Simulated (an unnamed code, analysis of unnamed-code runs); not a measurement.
**V_Cl under the (111) surface of SrCl2: energy against depth**

Question: does neutral V_Cl prefer the (111) surface of SrCl2 or the inside, and by how much? The same defect is put at one site in each of several layers from the top towards the middle of one slab. Model: a cell of 36 host atoms with 1 Cl taken out.

Program: the unnamed code. Level of theory: plane-wave PAW DFT, PBE and LDA; a slab with vacuum, neutral defects. Results are calculated unless marked as measured.

## (1) The starting structure

The cell holds 35 atoms: 12 Sr and 23 Cl. Cell: a = 9.899 Å, b = 9.899 Å, c = 23.000 Å, α = 90.0°, β = 90.0°, γ = 60.0°. It derives from SrCl2 (space group Fm-3m), repeated 2×2×1. Vacuum lies along c. Nearest the centre at fractional (0.334, 0.333, 0.725): Sr27 at 3.07 Å, Sr18 at 3.07 Å, Sr9 at 3.08 Å, Cl25 at 3.57 Å, Cl7 at 3.57 Å, Cl16 at 3.57 Å, Cl32 at 4.95 Å, Cl14 at 4.95 Å.

Structure file:

```xyz
35
Lattice="9.8988 0.0000 0.0000 4.9494 8.5726 0.0000 0.0000 0.0000 23.0000" Properties=species:S:1:pos:R:3
Sr   -0.0017   -0.0051   15.5531
Sr    4.9461    2.8528    7.4228
Sr    2.4716    1.4240   11.4881
Cl    2.4698    1.4235    8.4389
Cl   -0.0033   -0.0046   12.5193
Cl    4.9449    2.8523   10.4555
Cl    2.4723    1.4248   14.5362
Cl   -0.0032   -0.0066    6.2926
Sr    2.4693    4.2820   15.5527
Sr    7.4211    7.1390    7.4231
Sr    4.9446    5.7105   11.4883
Cl    4.9465    5.7106    8.4399
Cl    2.4688    4.2824   12.5186
Cl    7.4182    7.1391   16.6823
Cl    7.4212    7.1385   10.4570
Cl    4.9439    5.7095   14.5368
Cl    2.4723    4.2807    6.2928
Sr    4.9467   -0.0045   15.5533
Sr    9.8944    2.8509    7.4218
Sr    7.4203    1.4242   11.4871
Cl    7.4204    1.4231    8.4380
Cl    4.9472   -0.0044   12.5201
Cl    9.8970    2.8526   16.6809
Cl    9.8943    2.8529   10.4553
Cl    7.4223    1.4231   14.5369
Cl    4.9456   -0.0051    6.2961
Sr    7.4191    4.2805   15.5529
Sr   12.3706    7.1372    7.4223
Sr    9.8941    5.7110   11.4866
Cl    9.8958    5.7088    8.4377
Cl    7.4188    4.2804   12.5192
Cl   12.3680    7.1384   16.6806
Cl   12.3694    7.1393   10.4553
Cl    9.8926    5.7101   14.5363
Cl    7.4205    4.2811    6.2943
```

The cell's shortest repeat is 9.9 Å.

## (2) The clean slab

The slab is cut stoichiometric, symmetric and without a dipole, at the in-plane lattice of the database's bulk structure, and all its atoms relax. Miller indices refer to pymatgen's conventional standard cell, whose axes can be ordered otherwise than in the space-group symbol.

Input file slab/input.yaml:

```yaml
crystal:
  lattice:
    - [4.94939, 0.0, 0.0]
    - [2.474695, 4.286298, 0.0]
    - [0.0, 0.0, 23.0]
  atoms:
    - { symbol: Sr, position: [0.0, 0.0, 0.6757026] }
    - { symbol: Sr, position: [0.6666667, 0.6666667, 0.3242974] }
    - { symbol: Sr, position: [0.3333333, 0.3333333, 0.5] }
    - { symbol: Cl, position: [0.3333333, 0.3333333, 0.368223] }
    - { symbol: Cl, position: [0.0, 0.0, 0.5439257] }
    - { symbol: Cl, position: [0.6666667, 0.6666667, 0.7196283] }
    - { symbol: Cl, position: [0.6666667, 0.6666667, 0.4560743] }
    - { symbol: Cl, position: [0.3333333, 0.3333333, 0.631777] }
    - { symbol: Cl, position: [0.0, 0.0, 0.2803717] }
basis:
  ecutwfc: 420
  xc_grid: 2
hamiltonian:
  xc: pbe
kpoints:
  mp_grid: { grid: [4, 4, 1] }
scf:
  occupations: { method: fermi_dirac, width: 0.01 }
  max_iter: 80
relax:
  f_tol: 0.01
  max_steps: 100
  random_displacement: { amplitude: 0.03, seed: 7210 }
output:
  forces: true
  eigenvalues: true
```

Launch:

```bash
$ dft run input.yaml --threads 4 --pin off --max-ram 15073MiB --backend cpu --events-out ev --progress --plain --runs-dir out
```

Numbers of over 12 decimals in the logs are rounded to 6 here.

Output:

```text
[... repeated set-up lines and file paths are left out, and long positions are rounded to six places ...]
The last accepted step is kept in <dir> (removed where the run ends without a failure and the disk answers)
Engine: dft, aarch64-unknown-linux-gnu
Pseudopotentials: kind: paw
Pseudopotential: Sr, paw, valence charge 10, recommended cutoff 420 eV (normal), Sr.paw
Pseudopotential: Cl, paw, valence charge 7, recommended cutoff 420 eV (normal), Cl.paw
Functional definition: PBE
  parameter kappa = 0.804
  parameter beta = 0.066725
  exchange = pbe_x(kappa = kappa, mu = beta*pi^2/3)
  correlation = pbe_c(beta = beta)
Crystal: 9 atoms, lattice volume = 487.935 Å³
Basis set: ecut = 420 eV, 9539 PW (Γ), exchange–correlation on 72×72×320 points (8 copies of the dense FFT grid, shifted against one another)
Bands: 45, of which v1, the nominal top of the filled ones, is band 36 counted from 1 (35 counted from 0)
Symmetry: 1 space group operations
k-points: 10 of 16 (time reversal used)
Non-local potential: Sr, projectors of the file, l = 0: 3, l = 1: 2, l = 2: 2
Non-local potential: Cl, projectors of the file, l = 0: 2, l = 1: 2, l = 2: 2
PAW form: soft (Blöchl's): semilocal exchange-correlation on the pseudo side does not see the compensation charge
PAW one-centre angular grid: Sr, 110 points (default); XC on 64 Gauss nodes
PAW one-centre angular grid: Cl, 110 points (default); XC on 64 Gauss nodes
Initial density: superposition of atomic densities (neutral atoms: chi_scale 0, normalization atom), corrected by the library's trained network
Initial wavefunctions: pseudopotential atomic-orbital guess
Functional: x = pbe(κ = 0.804, μ = 0.219515), c = pbe(β = 0.066725)
SCF iter   1: F=—  HF=-17131.710600 eV  |F-HF|=—  |Δ(HF+E_count)|=         —  Δρ=4.15e-4  dr2=3.14e-3  ethr=1.77e-3  ⟨swp⟩=16.4  Hψ=3169  notcnv=0
preconditioner: auto → Resta (q_TF=auto, 1.983 Å⁻¹)  ε∞=2.0  [insulator: Δε(μ)=4.985 eV  Ē_g=13.478 eV  σ=0.010 eV  W_gap=1.00  n_scr=68 (ndim 8)  ℏωp=13.7 eV  f_vac=0.469  D(μ)=0.00/eV (n_scr^D=0)  ε∞_Penn≈2.0  vacuum switching on, ρ_ref=1.3e-2 e/Å³]
SCF iter   2: F=—  HF=-17131.712771 eV  |F-HF|=—  |Δ(HF+E_count)|=   2.17e-3  Δρ=2.40e-4  dr2=7.43e-4  ethr=4.36e-6  ⟨swp⟩=4.5  Hψ=1290  notcnv=0  defer=29
SCF iter   3: F=—  HF=-17131.712765 eV  |F-HF|=—  |Δ(HF+E_count)|=   5.94e-6  Δρ=1.13e-4  dr2=7.76e-5  ethr=1.03e-6  ⟨swp⟩=3.1  Hψ=853  notcnv=0  defer=29
SCF iter   4: F=—  HF=-17131.712802 eV  |F-HF|=—  |Δ(HF+E_count)|=   3.70e-5  Δρ=3.42e-5  dr2=5.30e-6  ethr=1.08e-7  ⟨swp⟩=2.7  Hψ=714  notcnv=0  defer=29
iter 5 did not close the SCF: its close was put off for the readings that it lacked (scf_convergence_deferred on its scf_iter line)
SCF iter   5: F=-17131.712811 eV  HF=-17131.712811 eV  |F-HF|=2.43e-7  |Δ(HF+E_count)|=   8.47e-6  Δρ=9.25e-6  dr2=3.09e-7  ethr=7.37e-9  ⟨swp⟩=2.2  Hψ=788  notcnv=0  defer=29
SCF iter   6: F=-17131.712811 eV  HF=-17131.712811 eV  |F-HF|=3.51e-9  |Δ(HF+E_count)|=   2.87e-7  Δρ=1.95e-6  dr2=2.47e-8  ethr=4.29e-10  ⟨swp⟩=14.6  Hψ=2333  notcnv=0
SCF 1 converged in 6 iterations: F = -17131.712811 eV  dr2 = 2.47e-8
[...]
relax step   1: F+E_penalty+E_count = -17131.71281113 eV  Δ(F+E_penalty+E_count) = +0.000e0 eV  max|allowed force component| = 3.698e-1 eV/Å  Δτ_max = 0.0000 Å  (6 SCF iters, dr2 threshold 2.50e-6 eV, accepted)
[...]
relax step   2: F+E_penalty+E_count = -17131.75035224 eV  Δ(F+E_penalty+E_count) = -3.754e-2 eV  max|allowed force component| = 2.396e-1 eV/Å  Δτ_max = 0.1300 Å  (7 SCF iters, dr2 threshold 8.55e-6 eV, accepted)
[...]
relax step   4: F+E_penalty+E_count = -17131.76297213 eV  Δ(F+E_penalty+E_count) = -3.054e-4 eV  max|allowed force component| = 5.712e-3 eV/Å  Δτ_max = 0.0090 Å  (5 SCF iters, accepted)
SCF converged after 5 iterations
Free energy (F): -17131.762972 eV
Harris-Foulkes:  -17131.762972 eV  (|F-HF|=4.68e-9)
Internal energy: -17131.762972 eV  (E = F + TS)
E sigma→0 (E₀):  -17131.762972 eV
Fermi energy:    0.740868 eV
--- Per-component energies (eV) ---
  E_band       = -789.799733
  E_kinetic    = 1700.058250
  E_local      = -22865.308057  (includes V_loc(G=0)·N_el)
  E_nonlocal   = 775.883032
  E_hartree    = 10461.906203
  E_xc         = -1164.808272
  E_vxc        = -1220.735332  (∫ρ·V_xc dr)
  E_paw        = -12039.918299  (= ΣΔE_a)
  E_vpaw       = -103.513968  (= ΣTr[D̂ρ^β])
  E_aug_tail   = 0.000537  (compensation charges beyond the density's cutoff)
  E_ewald      = 6000.423634
  E_smearing   = -0.000000  (= −TS)
  E_closure    = 0.000000  (closes the sum)
  Σ components = -17131.762972   (vs F -17131.762972, Δ=0.00e0)
--- Forces (eV/Å), atoms counted from 1 ---
  atom   1  Sr    -0.00104518    -0.00145002     0.00412597
  atom   2  Sr    -0.00050186    -0.00029309    -0.00344036
  atom   3  Sr    -0.00215091    -0.00126966    -0.00012357
  atom   4  Cl     0.00092224    -0.00019225    -0.00251651
  atom   5  Cl     0.00088824     0.00146893    -0.00571126
  atom   6  Cl     0.00043950     0.00141203    -0.00002565
  atom   7  Cl     0.00049943     0.00039188     0.00414783
  atom   8  Cl     0.00106226     0.00014017     0.00327871
  atom   9  Cl    -0.00010947    -0.00021121     0.00027427
  max |Σ_I F_I| component: 9.44e-6 eV/Å
--- Band table (eV; the first three rows and the last of 10) ---
  k-point 0: bands = ["-34.8770", "-34.8760", "-34.7599", "-17.0359", [... 37 left out ...] "4.6284", "4.6287", "4.7958", "4.7961"]
  k-point 1: bands = ["-34.8761", "-34.8751", "-34.7589", "-17.0177", [... 37 left out ...] "4.7041", "4.9517", "4.9786", "5.1473"]
  [... further k-points left out ...]
--- Relaxed structure (4 steps of the walk, 4 accepted, 0 SCFs on fresh bases) ---
  F+E_penalty+E_count = -17131.76297213 eV   max|allowed force component| = 5.712e-3 eV/Å
  atoms:
    - { symbol: Sr, position: [-0.000133, -0.001239, 0.676200] }
    - { symbol: Sr, position: [0.666434, 0.665682, 0.322716] }
    - { symbol: Sr, position: [0.333320, 0.332196, 0.499470] }
    - { symbol: Cl, position: [0.333046, 0.332308, 0.366934] }
    - { symbol: Cl, position: [-0.000104, -0.001339, 0.544348] }
    - { symbol: Cl, position: [0.666558, 0.665156, 0.725215] }
    - { symbol: Cl, position: [0.666527, 0.665471, 0.454603] }
    - { symbol: Cl, position: [0.333143, 0.331984, 0.631981] }
    - { symbol: Cl, position: [-0.000256, -0.000979, 0.273695] }
```

Run time: 22 s. Hardware: 4 threads of Arm Neoverse V1, shared host; peak memory 0.85 GiB.

Step by step:

| step | energy less that of the first step (eV) | largest force component (eV/Å) |
| --- | --- | --- |
| 1 | 0.0000 | 0.3698 |
| 2 | -0.0375 | 0.2396 |
| 3 | -0.0499 | 0.0228 |
| 4 | -0.0502 | 0.0057 |

The atoms that moved most (Å, from the sites as typed, ahead of the random displacement, the mean shift of all atoms taken out):

| atom | dx | dy | dz | length |
| --- | --- | --- | --- | --- |
| Cl9 | 0.000 | 0.001 | -0.141 | 0.141 |
| Cl6 | -0.001 | -0.001 | 0.141 | 0.141 |
| Sr2 | 0.000 | 0.001 | -0.024 | 0.024 |
| Sr1 | 0.000 | 0.000 | 0.024 | 0.024 |
| Cl5 | 0.000 | -0.001 | 0.022 | 0.022 |
| Cl7 | 0.000 | 0.000 | -0.021 | 0.021 |
| Cl4 | 0.000 | 0.001 | -0.017 | 0.017 |
| Cl8 | -0.001 | -0.001 | 0.017 | 0.017 |

With the common shift taken out, atoms move by up to 0.14 Å from the bulk-cut sites, and by up to 0.14 Å along the normal.

On a dense mesh the slab's energy differs by under 1 meV an atom, so the sampling is kept; the layers are compared at one sampling, where most of this error should cancel, which was not tested.

## (3) Does the supercell reconstruct?

The clean supercell is relaxed from displaced atoms, since a reconstruction that only the larger cell allows would otherwise be counted to the defect.

Input file pristine.relax/input.yaml:

```yaml
crystal:
  lattice:
    - [9.89878, 0.0, 0.0]
    - [4.94939, 8.572596, 0.0]
    - [0.0, 0.0, 23.0]
  atoms:
    - { symbol: Sr, position: [-6.644e-05, -0.00061951, 0.67619964] }
    - { symbol: Sr, position: [0.33321696, 0.33284119, 0.32271622] }
    - { symbol: Sr, position: [0.16666002, 0.1660978, 0.49947038] }
    - { symbol: Cl, position: [0.16652296, 0.16615383, 0.36693449] }
[... 26 atom lines left out ...]
    - { symbol: Cl, position: [0.66652296, 0.66615383, 0.36693449] }
    - { symbol: Cl, position: [0.49994778, 0.49933066, 0.54434781] }
    - { symbol: Cl, position: [0.83327891, 0.83257798, 0.72521537] }
    - { symbol: Cl, position: [0.83326375, 0.83273528, 0.4546032] }
    - { symbol: Cl, position: [0.66657133, 0.6659922, 0.63198076] }
    - { symbol: Cl, position: [0.49987185, 0.49951071, 0.27369474] }
basis:
  ecutwfc: 420
  xc_grid: 2
hamiltonian:
  xc: pbe
kpoints:
  mp_grid: { grid: [2, 2, 1] }
scf:
  occupations: { method: fermi_dirac, width: 0.01 }
  max_iter: 100
output:
  forces: true
relax:
  f_tol: 0.015
  max_steps: 80
  random_displacement: { amplitude: 0.05, seed: 7219 }
```

Output:

```text
[...]
Crystal: 36 atoms, lattice volume = 1951.740 Å³
Basis set: ecut = 420 eV, 38177 PW (Γ), exchange–correlation on 144×144×320 points (8 copies of the dense FFT grid, shifted against one another)
Bands: 180, of which v1, the nominal top of the filled ones, is band 144 counted from 1 (143 counted from 0)
Symmetry: 1 space group operations
k-points: 4
[...]
SCF iter   1: F=—  HF=-68526.920619 eV  |F-HF|=—  |Δ(HF+E_count)|=         —  Δρ=4.16e-4  dr2=4.45e-3  ethr=1.77e-3  ⟨swp⟩=17.0  Hψ=5214  notcnv=0  defer=19
[...]
SCF iter   6: F=-68526.940528 eV  HF=-68526.940528 eV  |F-HF|=1.83e-8  |Δ(HF+E_count)|=   6.96e-7  Δρ=1.74e-6  dr2=9.25e-8  ethr=1.80e-10  ⟨swp⟩=2.0  Hψ=2500  notcnv=0
SCF 1 converged in 6 iterations: F = -68526.940528 eV  dr2 = 9.25e-8
[...]
- { symbol: Cl, position: [0.167244, 0.166793, 0.631759] }
    - { symbol: Cl, position: [0.000649, -0.000179, 0.273339] }
    - { symbol: Sr, position: [0.000293, 0.500096, 0.675954] }
    - { symbol: Sr, position: [0.333907, 0.833359, 0.322491] }
    - { symbol: Sr, position: [0.167041, 0.666725, 0.499240] }
    - { symbol: Cl, position: [0.167230, 0.666737, 0.366702] }
    - { symbol: Cl, position: [0.000224, 0.500142, 0.544037] }
[...]
- { symbol: Sr, position: [0.500578, 7.207299468466144e-5, 0.675977] }
    - { symbol: Sr, position: [0.833866, 0.333151, 0.322436] }
    - { symbol: Sr, position: [0.667140, 0.166727, 0.499186] }
[...]
- { symbol: Sr, position: [0.500425, 0.499913, 0.675963] }
    - { symbol: Sr, position: [0.834023, 0.833155, 0.322459] }
    - { symbol: Sr, position: [0.667017, 0.666788, 0.499167] }
[...]
- { symbol: Cl, position: [0.833689, 0.833290, 0.724992] }
    - { symbol: Cl, position: [0.833780, 0.833396, 0.454327] }
    - { symbol: Cl, position: [0.666918, 0.666685, 0.631760] }
    - { symbol: Cl, position: [0.500529, 0.499991, 0.273413] }
[key lines of the parts left out:]
SCF converged after 2 iterations
Free energy (F): -68527.051867 eV
Fermi energy:    0.739537 eV
```

Wall time 79 s (4 threads); peak memory 5.9 GiB; 5 min of CPU time.

Atoms end at most 0.00 Å from the small cell's positions, so the small cell's structure is at least a local minimum.

(Part 1 of 3 ends here.)

[Logs are printed without paths, hosts, clocks, repeated set-up lines and the standing remarks that a program may print on its own settings, such as how far it seeks lower states.]

[Hosts, paths, dates, database ids (printed as entryN), source tags and the programs' standing remarks are cut or masked in the printed files.]

[Maps of the electrostatic potential energy from the unnamed code leave out the sawtooth potential of an applied field or a dipole correction, so their vacuum need not be flat.]
